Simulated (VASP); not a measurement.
# SnSe: the band gap up a ladder of functionals, part 3 of 7

Which functional reproduces the measured band gap of SnSe, and what does it cost? LASPH is on for some levels and off for others; the table marks which. The start is a cell from a database of measured crystal structures.

VASP 6.6.1, plane waves and PAW; the level of theory is named at each step.

Still holding for the runs below: Spin-orbit coupling is off here; it can split and shift levels that hold much weight on Sn by tenths of an eV or more.

So far, least gap on mesh and path (eV): step 2 (bands, level LDA, k 2×4×3) 0.478; step 3 (bands, level PBEsol, k 2×4×3) 0.487; step 4 (bands, level PBE, k 2×4×3) 0.548.

The database entry behind the starting cell differs from later determinations by our own check (a about 1 % short), so it need not match the best structure at ambient conditions.

### 5. Bands with r2SCAN, k 2×4×3

This step: r2SCAN; plane waves and PAW (Sn_d, Se) (VASP 6.6.1).

r2SCAN adds the kinetic-energy density, costs more than a GGA and is run with LASPH.

Input file INCAR:

```
SYSTEM = SnSe
PREC = Accurate
ENCUT = 400
EDIFF = 1E-06
NELM = 100
ISMEAR = 0
SIGMA = 0.02
LREAL = .FALSE.
ALGO = Normal
METAGGA = R2SCAN
LASPH = .TRUE.
NBANDS = 61
LORBIT = 11
LWAVE = .FALSE.
LCHARG = .FALSE.
KPAR = 2
NCORE = 4
```

Input file POSCAR:

```
SnSe
1.0
   11.3700000000      0.0000000000      0.0000000000
    0.0000000000      4.1860000000      0.0000000000
    0.0000000000      0.0000000000      4.4390000000
Sn Se
4 4
Direct
    0.1187000000      0.2500000000      0.0988000000
    0.3813000000      0.7500000000      0.5988000000
    0.6187000000      0.2500000000      0.4012000000
    0.8813000000      0.7500000000      0.9012000000
    0.8555000000      0.2500000000      0.4828000000
    0.6445000000      0.7500000000      0.9828000000
    0.3555000000      0.2500000000      0.0172000000
    0.1445000000      0.7500000000      0.5172000000
```

Input file KPOINTS:

```
Automatic mesh
0
Gamma
2 4 3
0 0 0
```

Input file KPOINTS_OPT:

```
Line mode
12
Line-mode
Reciprocal
  0.00000000   0.00000000   0.00000000 GAMMA
  0.00000000   0.50000000   0.00000000 X

  0.00000000   0.50000000   0.00000000 X
  0.00000000   0.50000000   0.50000000 S

  0.00000000   0.50000000   0.50000000 S
  0.00000000   0.00000000   0.50000000 Y

  0.00000000   0.00000000   0.50000000 Y
  0.00000000   0.00000000   0.00000000 GAMMA

  0.00000000   0.00000000   0.00000000 GAMMA
  0.50000000   0.00000000   0.00000000 Z

  0.50000000   0.00000000   0.00000000 Z
  0.50000000   0.50000000   0.00000000 U

  0.50000000   0.50000000   0.00000000 U
  0.50000000   0.50000000   0.50000000 R

  0.50000000   0.50000000   0.50000000 R
  0.50000000   0.00000000   0.50000000 T

  0.50000000   0.00000000   0.50000000 T
  0.50000000   0.00000000   0.00000000 Z

  0.00000000   0.00000000   0.50000000 Y
  0.50000000   0.00000000   0.50000000 T

  0.50000000   0.50000000   0.00000000 U
  0.00000000   0.50000000   0.00000000 X

  0.00000000   0.50000000   0.50000000 S
  0.50000000   0.50000000   0.50000000 R
```

The projector-augmented-wave data sets are Sn_d and Se (PBE family, release 64).

Command:

```console
$ mpirun -np 8 vasp_std
```

Numbers of over 12 decimals in the logs are rounded to 6 here.

The log of the run:

```text
[banner, memory and clock lines left out]
running    8 mpi-ranks, on    1 nodes
[...]
[... a notice as in an earlier step ...]

 LDA part: xc-table for (None), standard interpolation
 POSCAR, INCAR and KPOINTS ok, starting setup
[...]
entering main loop
       N       E                     dE             d eps       ncg     rms          rms(c)
DAV:   1     0.673539199451E+03    0.67354E+03   -0.31218E+04  1607   0.148E+03
DAV:   2    -0.271969451655E+02   -0.70074E+03   -0.66035E+03  1464   0.466E+02
DAV:   3    -0.164029870742E+03   -0.13683E+03   -0.13074E+03  1673   0.167E+02
DAV:   4    -0.172971359619E+03   -0.89415E+01   -0.88332E+01  1712   0.457E+01
[...]
DAV:  13    -0.159736536802E+03   -0.25969E-05   -0.66157E-06  1518   0.124E-02    0.349E-03
DAV:  14    -0.159736535670E+03    0.11316E-05   -0.90134E-07   882   0.696E-03    0.161E-03
DAV:  15    -0.159736535319E+03    0.35072E-06   -0.27016E-07   882   0.270E-03
   1 F= -.15973654E+03 E0= -.15973654E+03  d E =-.306476E-26
 Start KPOINTS_OPT (optional k-point list driver)
k-point batch [1-12\144]
       N       E                     dE             ncg
DAV:   1     0.225837135186E+04   -0.76723E+04     1628
DAV:   2    -0.622206370608E+04   -0.84804E+04     1464
DAV:   3    -0.785592530559E+04   -0.16339E+04     1631
DAV:   4    -0.796253904439E+04   -0.10661E+03     1752
DAV:   5    -0.796533329798E+04   -0.27943E+01     1744
DAV:   6    -0.796544477434E+04   -0.11148E+00     2068
DAV:   7    -0.796544628458E+04   -0.15102E-02     2040
DAV:   8    -0.796544631714E+04   -0.32555E-04     2124
DAV:   9    -0.796544631777E+04   -0.63191E-06     1144
[...]
k-point batch [133-144\144]
       N       E                     dE             ncg
DAV:   1     0.211192477854E+04   -0.25349E+05     1603
DAV:   2    -0.657670990212E+04   -0.86886E+04     1472
DAV:   3    -0.817811954363E+04   -0.16014E+04     1780
DAV:   4    -0.826986456325E+04   -0.91745E+02     1760
DAV:   5    -0.827221882680E+04   -0.23543E+01     1720
DAV:   6    -0.827231821888E+04   -0.99392E-01     2048
DAV:   7    -0.827231957404E+04   -0.13552E-02     2000
DAV:   8    -0.827231960696E+04   -0.32915E-04     2082
DAV:   9    -0.827231960754E+04   -0.58500E-06     1064
```

Elapsed: 2.3 min, on 8 MPI ranks of Intel Xeon 6975P-C (Granite Rapids), shared host; peak memory 1.6 GiB; 18 min of CPU time.

OUTCAR, selected parts (step 5):

```text
  Total        4.5935913      0.4881571      1.0289642      0.0000000      0.0000000      0.0000000
  in kB       34.8351833      3.7019060      7.8030790      0.0000000      0.0000000      0.0000000
  external PRESSURE =      15.4467228 kB  Pullay stress =       0.0000000 kB

 POSITION                                       TOTAL-FORCE (eV/Angst)
 -----------------------------------------------------------------------------------
      1.34962      1.04650      0.43857        -0.042269     -0.000000      0.133491
      4.33538      3.13950      2.65807         0.042269     -0.000000      0.133491
      7.03462      1.04650      1.78093        -0.042269      0.000000     -0.133491
     10.02038      3.13950      4.00043         0.042269      0.000000     -0.133491
      9.72703      1.04650      2.14315         0.146285     -0.000000      0.162904
      7.32797      3.13950      4.36265        -0.146285     -0.000000      0.162904
      4.04203      1.04650      0.07635         0.146285     -0.000000     -0.162904
      1.64297      3.13950      2.29585        -0.146285      0.000000     -0.162904
 -----------------------------------------------------------------------------------
    total drift:                                0.000000      0.000000     -0.000000

  FREE ENERGIE OF THE ION-ELECTRON SYSTEM (eV)
  ---------------------------------------------------
  free  energy   TOTEN  =      -159.7365353193 eV

  energy  without entropy=     -159.7365353193  energy(sigma->0) =     -159.73653532

[... 2 parts as in an earlier step ...]

[... 1 further part left out ...]
[key lines of the parts left out:]
E-fermi :   5.5619
```

Electronic bands along the path, in eV, zero at the valence-band top; v1 is the highest filled band, c1 the lowest empty one:

```
          point     v4     v3     v2     v1    c1    c2    c3    c4
              Γ  -1.73  -1.15  -0.77  -0.57  0.96  3.16  3.32  3.34
0.45 of the way  -1.62  -0.80  -0.78  -0.34  1.37  1.42  2.71  2.88
              X  -1.01  -1.01  -0.84  -0.84  1.27  1.27  1.75  1.75
0.55 of the way  -2.21  -2.21  -1.04  -1.04  1.76  1.76  3.37  3.37
              S  -2.41  -2.41  -1.54  -1.54  3.03  3.03  3.33  3.33
0.55 of the way  -1.40  -1.40  -0.86  -0.86  1.68  1.68  2.94  2.94
              Y  -0.79  -0.79  -0.23  -0.23  1.45  1.45  1.72  1.72
0.55 of the way  -1.27  -1.22  -0.60  -0.35  1.27  1.79  2.41  2.57
              Γ  -1.73  -1.15  -0.77  -0.57  0.96  3.16  3.32  3.34
0.55 of the way  -1.84  -1.82  -0.71  -0.58  1.88  2.96  3.08  3.46
              Z  -2.02  -2.02  -0.62  -0.62  2.88  2.88  3.04  3.04
0.55 of the way  -1.63  -1.63  -0.48  -0.48  1.66  1.66  2.56  2.56
              U  -1.05  -1.05  -1.05  -1.05  1.74  1.74  1.74  1.74
0.45 of the way  -1.51  -1.51  -1.51  -1.51  2.54  2.54  2.54  2.54
              R  -1.61  -1.61  -1.61  -1.61  2.82  2.82  2.82  2.82
0.45 of the way  -1.85  -1.85  -1.29  -1.29  2.68  2.68  3.51  3.51
              T  -0.57  -0.57  -0.22  -0.22  1.41  1.41  1.78  1.78
0.55 of the way  -1.31  -1.31  -0.70  -0.70  2.30  2.30  2.78  2.78
              Z  -2.02  -2.02  -0.62  -0.62  2.88  2.88  3.04  3.04
      jump to Y  -0.79  -0.79  -0.23  -0.23  1.45  1.45  1.72  1.72
0.55 of the way  -0.64  -0.64  -0.21  -0.21  1.38  1.38  1.76  1.76
              T  -0.57  -0.57  -0.22  -0.22  1.41  1.41  1.78  1.78
      jump to U  -1.05  -1.05  -1.05  -1.05  1.74  1.74  1.74  1.74
0.45 of the way  -1.10  -1.10  -0.93  -0.93  1.45  1.45  1.86  1.86
              X  -1.01  -1.01  -0.84  -0.84  1.27  1.27  1.75  1.75
      jump to S  -2.41  -2.41  -1.54  -1.54  3.03  3.03  3.33  3.33
```

Of the projections kept (Sn, Se), the largest for each band there, as a share of the weight inside these atoms' spheres; weight between the spheres isn't counted:

```
point       v4       v3       v2       v1       c1       c2       c3       c4
    Γ  Se 0.83  Se 0.54  Se 0.73  Se 0.69  Sn 0.86  Sn 0.71  Sn 0.63  Sn 0.60
    X  Sn 0.51  Sn 0.51  Sn 0.50  Sn 0.50  Sn 0.70  Sn 0.70  Sn 0.62  Sn 0.62
    S  Se 0.55  Se 0.55  Se 0.66  Se 0.66  Sn 0.64  Sn 0.64  Sn 0.50  Sn 0.50
    Y  Se 0.52  Se 0.52  Sn 0.55  Sn 0.55  Sn 0.73  Sn 0.73  Sn 0.83  Sn 0.83
    Γ  Se 0.83  Se 0.54  Se 0.73  Se 0.69  Sn 0.86  Sn 0.71  Sn 0.63  Sn 0.60
    Z  Se 0.81  Se 0.81  Se 0.73  Se 0.73  Sn 0.62  Sn 0.62  Sn 0.71  Sn 0.71
```

The gap is 0.84 eV, indirect. Against LDA that is +0.36 eV; this run took 2.9 times the core time.

### 6. Bands with TB-mBJ, k 2×4×3

This step: TB-mBJ; plane waves and PAW (Sn_d, Se) (VASP 6.6.1).

TB-mBJ is a local potential fitted to gaps: it costs far less than a hybrid but gives no energy.

Changes to INCAR since step 5:

```diff
@@ -4,3 +4,3 @@
 EDIFF = 1E-06
-NELM = 100
+NELM = 150
 ISMEAR = 0
@@ -9,3 +9,3 @@
 ALGO = Normal
-METAGGA = R2SCAN
+METAGGA = MBJ
 LASPH = .TRUE.
```

POSCAR is that of step 5.

KPOINTS is that of step 5.

KPOINTS_OPT is that of step 5.

Command:

```console
$ mpirun -np 8 vasp_std
```

The log of the run:

```text
[... set-up lines as in an earlier step ...]
 entering main loop
       N       E                     dE             d eps       ncg     rms          rms(c)
DAV:   1     0.246698653204E+04    0.24670E+04   -0.29963E+04  1586   0.142E+03
DAV:   2     0.180156203945E+04   -0.66542E+03   -0.62679E+03  1464   0.441E+02
DAV:   3     0.167543652948E+04   -0.12613E+03   -0.12031E+03  1676   0.159E+02
DAV:   4     0.166710828946E+04   -0.83282E+01   -0.82038E+01  1720   0.429E+01
[...]
DAV:  30     0.167331174472E+04   -0.30786E-05   -0.62496E-10   832   0.153E-04    0.793E-05
DAV:  31     0.167331172889E+04   -0.15837E-04   -0.42061E-10   832   0.121E-04    0.264E-05
DAV:  32     0.167331172837E+04   -0.51119E-06   -0.26201E-10   807   0.936E-05
   1 F= 0.16733117E+04 E0= 0.16733117E+04  d E =-.425528E-30
 Start KPOINTS_OPT (optional k-point list driver)
k-point batch [1-12\144]
       N       E                     dE             ncg
DAV:   1     0.218707500031E+04   -0.77436E+04     1636
DAV:   2    -0.602008000055E+04   -0.82072E+04     1472
DAV:   3    -0.759325842263E+04   -0.15732E+04     1628
DAV:   4    -0.769638669044E+04   -0.10313E+03     1736
[...]
DAV:   8    -0.770073411905E+04   -0.87398E-04     2128
DAV:   9    -0.770073412293E+04   -0.38793E-05     1520
DAV:  10    -0.770073412320E+04   -0.27559E-06      994
[...]
k-point batch [133-144\144]
       N       E                     dE             ncg
DAV:   1     0.205380149017E+04   -0.25408E+05     1648
DAV:   2    -0.636041480399E+04   -0.84142E+04     1480
DAV:   3    -0.789285444470E+04   -0.15324E+04     1810
DAV:   4    -0.798095965176E+04   -0.88105E+02     1752
[...]
DAV:   8    -0.798486348420E+04   -0.73273E-04     2103
DAV:   9    -0.798486348788E+04   -0.36737E-05     1616
DAV:  10    -0.798486348815E+04   -0.26993E-06      964
```

Wall time 67 s (8 MPI ranks); peak memory 1.6 GiB.

From OUTCAR (step 6):

```text
  Total     -316.6730777   -316.6504253   -316.4501209      0.0000000      0.0000000      0.0000000
  in kB    -2401.4684848  -2401.2967019  -2399.7777068      0.0000000      0.0000000      0.0000000
  external PRESSURE =   -2400.8476311 kB  Pullay stress =       0.0000000 kB

 POSITION                                       TOTAL-FORCE (eV/Angst)
 -----------------------------------------------------------------------------------
      1.34962      1.04650      0.43857        -2.273238      0.000000     -1.436525
      4.33538      3.13950      2.65807         2.273238      0.000000     -1.436525
      7.03462      1.04650      1.78093        -2.273238      0.000000      1.436525
     10.02038      3.13950      4.00043         2.273238      0.000000      1.436525
      9.72703      1.04650      2.14315         0.211700     -0.000000      0.043907
      7.32797      3.13950      4.36265        -0.211700      0.000000      0.043907
      4.04203      1.04650      0.07635         0.211700     -0.000000     -0.043907
      1.64297      3.13950      2.29585        -0.211700      0.000000     -0.043907
 -----------------------------------------------------------------------------------
    total drift:                                0.000000      0.000000     -0.000000

  FREE ENERGIE OF THE ION-ELECTRON SYSTEM (eV)
  ---------------------------------------------------
  free  energy   TOTEN  =      1673.3117283747 eV

  energy  without entropy=     1673.3117283747  energy(sigma->0) =     1673.31172837

[... 2 parts as in an earlier step ...]

[... 1 further part left out ...]
[key lines of the parts left out:]
E-fermi :   5.7139
```

This functional is a potential without an energy, so its energies, forces and stress mean nothing and are not read.

The electronic bands at the labelled points (eV, zero at the valence-band top; v1 is the highest filled band, c1 the lowest empty one):

```
          point     v4     v3     v2     v1    c1    c2    c3    c4
              Γ  -1.73  -1.09  -0.74  -0.55  1.08  3.19  3.37  3.38
0.45 of the way  -1.56  -0.75  -0.74  -0.30  1.47  1.50  2.73  2.89
              X  -0.90  -0.90  -0.77  -0.77  1.37  1.37  1.78  1.78
0.55 of the way  -2.14  -2.14  -0.98  -0.98  1.80  1.80  3.33  3.33
              S  -2.28  -2.28  -1.47  -1.47  3.03  3.03  3.27  3.27
0.55 of the way  -1.33  -1.33  -0.81  -0.81  1.73  1.73  2.95  2.95
              Y  -0.70  -0.70  -0.17  -0.17  1.55  1.55  1.79  1.79
0.55 of the way  -1.24  -1.14  -0.57  -0.33  1.37  1.87  2.45  2.65
              Γ  -1.73  -1.09  -0.74  -0.55  1.08  3.19  3.37  3.38
0.55 of the way  -1.81  -1.74  -0.68  -0.56  1.93  3.01  3.13  3.47
              Z  -2.00  -2.00  -0.61  -0.61  2.88  2.88  3.09  3.09
0.55 of the way  -1.53  -1.53  -0.45  -0.45  1.73  1.73  2.58  2.58
              U  -0.95  -0.95  -0.95  -0.95  1.78  1.78  1.78  1.78
0.45 of the way  -1.42  -1.42  -1.42  -1.42  2.53  2.53  2.53  2.53
              R  -1.55  -1.55  -1.55  -1.55  2.82  2.82  2.82  2.82
0.45 of the way  -1.77  -1.77  -1.21  -1.21  2.65  2.65  3.48  3.48
              T  -0.53  -0.53  -0.17  -0.17  1.52  1.52  1.85  1.85
0.55 of the way  -1.22  -1.22  -0.68  -0.68  2.33  2.33  2.80  2.80
              Z  -2.00  -2.00  -0.61  -0.61  2.88  2.88  3.09  3.09
      jump to Y  -0.70  -0.70  -0.17  -0.17  1.55  1.55  1.79  1.79
0.55 of the way  -0.59  -0.59  -0.16  -0.16  1.49  1.49  1.82  1.82
              T  -0.53  -0.53  -0.17  -0.17  1.52  1.52  1.85  1.85
      jump to U  -0.95  -0.95  -0.95  -0.95  1.78  1.78  1.78  1.78
0.45 of the way  -0.98  -0.98  -0.84  -0.84  1.53  1.53  1.87  1.87
              X  -0.90  -0.90  -0.77  -0.77  1.37  1.37  1.78  1.78
      jump to S  -2.28  -2.28  -1.47  -1.47  3.03  3.03  3.27  3.27
```

Of the projections kept (Sn, Se), the largest for each band there, as a share of the weight inside these atoms' spheres; weight between the spheres isn't counted:

```
point       v4       v3       v2       v1       c1       c2       c3       c4
    Γ  Se 0.85  Se 0.56  Se 0.74  Se 0.70  Sn 0.85  Sn 0.71  Sn 0.62  Sn 0.60
    X  Sn 0.52  Sn 0.52  Se 0.52  Se 0.52  Sn 0.70  Sn 0.70  Sn 0.59  Sn 0.59
    S  Se 0.56  Se 0.56  Se 0.67  Se 0.67  Sn 0.63  Sn 0.63  Sn 0.50  Sn 0.50
    Y  Se 0.56  Se 0.56  Sn 0.53  Sn 0.53  Sn 0.72  Sn 0.72  Sn 0.83  Sn 0.83
    Γ  Se 0.85  Se 0.56  Se 0.74  Se 0.70  Sn 0.85  Sn 0.71  Sn 0.62  Sn 0.60
    Z  Se 0.83  Se 0.83  Se 0.73  Se 0.73  Sn 0.62  Sn 0.62  Sn 0.71  Sn 0.71
```

The gap is 0.94 eV, indirect. Against LDA that is +0.46 eV; this run took 1.4 times the core time.

[end of part 3 of 7]

[Lines on the potential files, build, host, timing and source positions are cut from VASP's logs without a mark.]

[Logs are printed without paths, hosts, clocks, repeated set-up lines and the standing remarks that a program may print on its own settings, such as how far it seeks lower states.]

[Hosts, paths, dates, database ids (printed as entryN), source tags and the programs' standing remarks are cut or masked in the printed files.]

[A measured line is paired with the nearest computed mode of its activity, which favours agreement.]

[In band tables of VASP the shares of atoms and orbitals are scaled to a sum of 1 inside the atoms' spheres.]
